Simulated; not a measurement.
Steps from a short run of molecular dynamics on a 2×2×1 supercell (16 atoms) of AlGaP2 (ordering on zincblende), relaxed with r2SCAN; forces from r2SCAN, 2×2×2 mesh, Fermi-Dirac smearing of 0.020 eV, Langevin thermostat and barostat (NPT), set at 200 K. Spin polarisation is off, nuclei are classical, and the run is far too short for thermal averages. The structure comes from a prototype and may be hypothetical.

Task: At 6 fs the positions in Å are
```
cell (Å): 7.737 0.000 0.000; 0.000 7.737 0.000; 0.000 0.000 5.459
Al  -0.008   0.006   0.006
P    0.017   1.934   1.374
Ga   1.945   1.937   2.729
P    1.945  -0.015   4.066
Al  -0.015   3.894   0.020
P   -0.005   5.801   1.370
Ga   1.930   5.822   2.720
P    1.932   3.877   4.079
Al   3.846   0.000  -0.004
P    3.864   1.926   1.362
Ga   5.800   1.928   2.720
P    5.787   0.009   4.102
Al   3.872   3.837   0.016
P    3.879   5.812   1.355
Ga   5.806   5.793   2.741
P    5.819   3.857   4.099
```
What are the forces, and how far does the free energy (smearing included) lie above that of step 0, with the atoms on their sites?

Result: 2.7 meV an atom; forces in eV/Å:
```
cell (Å), as above: 7.737 0.000 0.000; 0.000 7.737 0.000; 0.000 0.000 5.459
Al   0.099  -0.013  -0.165
P   -0.134   0.068  -0.147
Ga  -0.075   0.034   0.093
P   -0.303   0.274   0.361
Al   0.313  -0.347  -0.214
P   -0.010   0.243   0.014
Ga   0.174  -0.311  -0.119
P    0.011  -0.004   0.307
Al   0.159  -0.050  -0.048
P    0.041  -0.073   0.045
Ga   0.127  -0.009   0.071
P    0.107  -0.101  -0.017
Al  -0.071   0.392  -0.280
P   -0.075  -0.232   0.038
Ga  -0.105   0.129   0.042
P   -0.259   0.000   0.020
```

Task: At 12 fs the positions in Å are
```
cell (Å): 7.740 0.000 0.000; 0.000 7.740 0.000; 0.000 0.000 5.461
Al  -0.015   0.011   0.013
P    0.032   1.939   1.386
Ga   1.955   1.938   2.734
P    1.952  -0.033   4.045
Al  -0.030   3.917   0.044
P   -0.011   5.804   1.373
Ga   1.930   5.843   2.709
P    1.932   3.884   4.071
Al   3.823   0.006  -0.013
P    3.861   1.921   1.360
Ga   5.801   1.927   2.704
P    5.776   0.018   4.116
Al   3.874   3.817   0.027
P    3.889   5.818   1.348
Ga   5.810   5.786   2.750
P    5.839   3.848   4.103
```
What are the forces, and how far does the free energy (smearing included) lie above that of step 0, with the atoms on their sites?

Result: 9.3 meV an atom; forces in eV/Å:
```
cell (Å), as above: 7.740 0.000 0.000; 0.000 7.740 0.000; 0.000 0.000 5.461
Al   0.164   0.014  -0.293
P   -0.231   0.073  -0.287
Ga  -0.118   0.077   0.174
P   -0.556   0.591   0.638
Al   0.589  -0.647  -0.454
P    0.006   0.449   0.112
Ga   0.287  -0.688  -0.225
P   -0.025   0.031   0.482
Al   0.339  -0.184   0.000
P    0.054  -0.139   0.111
Ga   0.210  -0.070   0.224
P    0.182  -0.150  -0.150
Al  -0.070   0.676  -0.530
P   -0.132  -0.291   0.059
Ga  -0.189   0.249   0.116
P   -0.511   0.008   0.021
```

Task: At 24 fs the positions in Å are
```
cell (Å): 7.751 0.000 0.000; 0.000 7.751 0.000; 0.000 0.000 5.470
Al  -0.016   0.017   0.008
P    0.057   1.947   1.417
Ga   1.970   1.932   2.749
P    1.953  -0.051   4.030
Al  -0.032   3.940   0.074
P   -0.033   5.840   1.381
Ga   1.939   5.880   2.679
P    1.937   3.908   4.082
Al   3.789   0.014  -0.024
P    3.860   1.901   1.368
Ga   5.811   1.928   2.671
P    5.781   0.044   4.160
Al   3.870   3.799   0.022
P    3.899   5.816   1.336
Ga   5.825   5.789   2.768
P    5.863   3.835   4.125
```
What are the forces, and how far does the free energy (smearing included) lie above that of step 0, with the atoms on their sites?

Result: 19.3 meV an atom; forces in eV/Å:
```
cell (Å), as above: 7.751 0.000 0.000; 0.000 7.751 0.000; 0.000 0.000 5.470
Al   0.206   0.182  -0.207
P   -0.333   0.037  -0.640
Ga  -0.135   0.298   0.372
P   -0.706   0.822   0.825
Al   0.707  -0.774  -0.572
P    0.193   0.357   0.102
Ga   0.264  -1.096  -0.204
P   -0.110  -0.032   0.367
Al   0.675  -0.414   0.096
P    0.012   0.054   0.012
Ga   0.292  -0.141   0.639
P    0.031  -0.271  -0.555
Al   0.019   0.759  -0.512
P   -0.077  -0.223   0.075
Ga  -0.391   0.383   0.345
P   -0.647   0.061  -0.142
```

Task: At 30 fs the positions in Å are
```
cell (Å): 7.754 0.000 0.000; 0.000 7.754 0.000; 0.000 0.000 5.471
Al  -0.010   0.026  -0.004
P    0.065   1.952   1.413
Ga   1.971   1.927   2.758
P    1.935  -0.051   4.036
Al  -0.015   3.935   0.076
P   -0.044   5.862   1.388
Ga   1.944   5.887   2.657
P    1.933   3.914   4.095
Al   3.783   0.012  -0.019
P    3.857   1.890   1.370
Ga   5.817   1.928   2.663
P    5.789   0.057   4.171
Al   3.861   3.804   0.008
P    3.903   5.812   1.325
Ga   5.831   5.792   2.775
P    5.866   3.832   4.128
```
What are the forces, and how far does the free energy (smearing included) lie above that of step 0, with the atoms on their sites?

Result: 17.9 meV an atom; forces in eV/Å:
```
cell (Å), as above: 7.754 0.000 0.000; 0.000 7.754 0.000; 0.000 0.000 5.471
Al   0.128   0.155  -0.039
P   -0.340  -0.005  -0.579
Ga  -0.133   0.377   0.361
P   -0.451   0.697   0.724
Al   0.510  -0.518  -0.471
P    0.295   0.131  -0.107
Ga   0.194  -1.059  -0.032
P   -0.088  -0.026   0.100
Al   0.676  -0.416  -0.028
P    0.018   0.263  -0.007
Ga   0.275  -0.114   0.657
P   -0.129  -0.354  -0.652
Al   0.135   0.565  -0.342
P   -0.041  -0.187   0.168
Ga  -0.455   0.413   0.398
P   -0.595   0.076  -0.151
```

Task: At 36 fs the positions in Å are
```
cell (Å): 7.755 0.000 0.000; 0.000 7.755 0.000; 0.000 0.000 5.472
Al  -0.008   0.044  -0.016
P    0.067   1.957   1.410
Ga   1.969   1.925   2.768
P    1.911  -0.046   4.047
Al   0.004   3.926   0.071
P   -0.044   5.886   1.393
Ga   1.951   5.888   2.632
P    1.928   3.915   4.107
Al   3.786   0.004  -0.012
P    3.851   1.882   1.374
Ga   5.822   1.929   2.656
P    5.788   0.067   4.168
Al   3.857   3.814  -0.013
P    3.904   5.806   1.317
Ga   5.836   5.791   2.781
P    5.866   3.830   4.128
```
What are the forces, and how far does the free energy (smearing included) lie above that of step 0, with the atoms on their sites?

Result: 15.8 meV an atom; forces in eV/Å:
```
cell (Å), as above: 7.755 0.000 0.000; 0.000 7.755 0.000; 0.000 0.000 5.472
Al  -0.023   0.054   0.098
P   -0.296   0.006  -0.513
Ga  -0.127   0.379   0.332
P   -0.078   0.486   0.534
Al   0.263  -0.215  -0.297
P    0.258  -0.132  -0.330
Ga   0.089  -0.900   0.263
P   -0.028   0.037  -0.184
Al   0.541  -0.300  -0.170
P    0.066   0.450  -0.096
Ga   0.176  -0.087   0.634
P   -0.176  -0.421  -0.619
Al   0.199   0.305  -0.112
P    0.079  -0.191   0.236
Ga  -0.455   0.437   0.368
P   -0.489   0.093  -0.143
```

Task: At 42 fs the positions in Å are
```
cell (Å): 7.754 0.000 0.000; 0.000 7.754 0.000; 0.000 0.000 5.472
Al  -0.006   0.062  -0.024
P    0.058   1.967   1.401
Ga   1.963   1.926   2.778
P    1.882  -0.043   4.065
Al   0.018   3.911   0.069
P   -0.039   5.904   1.389
Ga   1.956   5.882   2.611
P    1.919   3.916   4.120
Al   3.803  -0.010  -0.009
P    3.845   1.876   1.378
Ga   5.824   1.928   2.650
P    5.787   0.074   4.157
Al   3.855   3.827  -0.037
P    3.900   5.802   1.309
Ga   5.835   5.791   2.784
P    5.866   3.823   4.124
```
What are the forces, and how far does the free energy (smearing included) lie above that of step 0, with the atoms on their sites?

Result: 15.2 meV an atom; forces in eV/Å:
```
cell (Å), as above: 7.754 0.000 0.000; 0.000 7.754 0.000; 0.000 0.000 5.472
Al  -0.216  -0.046   0.225
P   -0.151  -0.094  -0.335
Ga  -0.133   0.323   0.274
P    0.394   0.312   0.252
Al   0.011   0.129  -0.223
P    0.143  -0.330  -0.417
Ga  -0.050  -0.693   0.544
P    0.053   0.069  -0.477
Al   0.262  -0.083  -0.262
P    0.082   0.562  -0.205
Ga   0.041  -0.034   0.578
P   -0.150  -0.491  -0.557
Al   0.261   0.048   0.137
P    0.227  -0.243   0.302
Ga  -0.374   0.416   0.291
P   -0.399   0.155  -0.127
```

Cost: the r2SCAN dynamics run behind this (16 atoms in its input) took 3.1 min of wall time on 4 threads of Arm Neoverse V1, with a peak memory of 1.7 GiB. Launch command: `dft run input.yaml --threads 4 --pin off --max-ram 3686MiB --backend cpu --events-out ev --progress --plain --runs-dir out`. The host was shared with other jobs. The program was a development build.
